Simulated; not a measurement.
Level of theory: DFT PBE, scalar-relativistic, plane waves, PAW. Settings: cutoff 420 eV, Γ-centred meshes spaced at most about 0.3 Å⁻¹, and about 0.25 Å⁻¹ or finer for metals (2π included), Gaussian smearing. No spin polarisation.

Temperature and zero-point effects are left out.

Two forms of BeTl were relaxed alike.

A.

```
CELL_PARAMETERS angstrom
3.20809 0.00000 0.00000
0.00000 5.61794 0.00000
0.00000 0.00000 4.27390
ATOMIC_POSITIONS crystal
Be 0.50000 0.50000 0.83612
Be 0.00000 0.00000 0.16388
Tl 0.00000 0.50000 0.33058
Tl 0.50000 0.00000 0.66942
```

B.

```
CELL_PARAMETERS angstrom
3.38160 0.00000 0.00000
0.00000 3.38160 0.00000
0.00000 0.00000 3.38160
ATOMIC_POSITIONS crystal
Be 0.50000 0.50000 0.50000
Tl 0.00000 0.00000 0.00000
```

Task: Which would you expect to be lower, and how large is the difference?

Result: A is lower, by 87 meV/atom. A has space group Pmmn (No. 59), 19.3 Å³/atom and no gap on its mesh; B has the caesium chloride type, space group Pm-3m (No. 221), 19.3 Å³/atom and no gap. Counting all near atoms (those within 1.25 times the shortest distance at each site; a plus sign parts nearer from farther groups), A has Be 6+2, Tl 6+2 and B has Be 8+6, Tl 8+6. Even the lower one lies +0.79 eV/atom against the reference forms of the elements (uncorrected), so neither is stable at this level. In A, Be has 4 Tl at 2.65–2.69 Å and 2 Tl at 2.90 Å; Tl is surrounded by 4 Be at 2.65–2.69 Å and 2 Be at 2.90 Å. In B, Be has 8 Tl at 2.93 Å and 6 Be at 3.38 Å; Tl is surrounded by 8 Be at 2.93 Å and 6 Tl at 3.38 Å. Both come from invented guesses.

Spin–orbit coupling, which can matter for Tl, is left out. Cells relaxed within their symmetry can be saddle points.
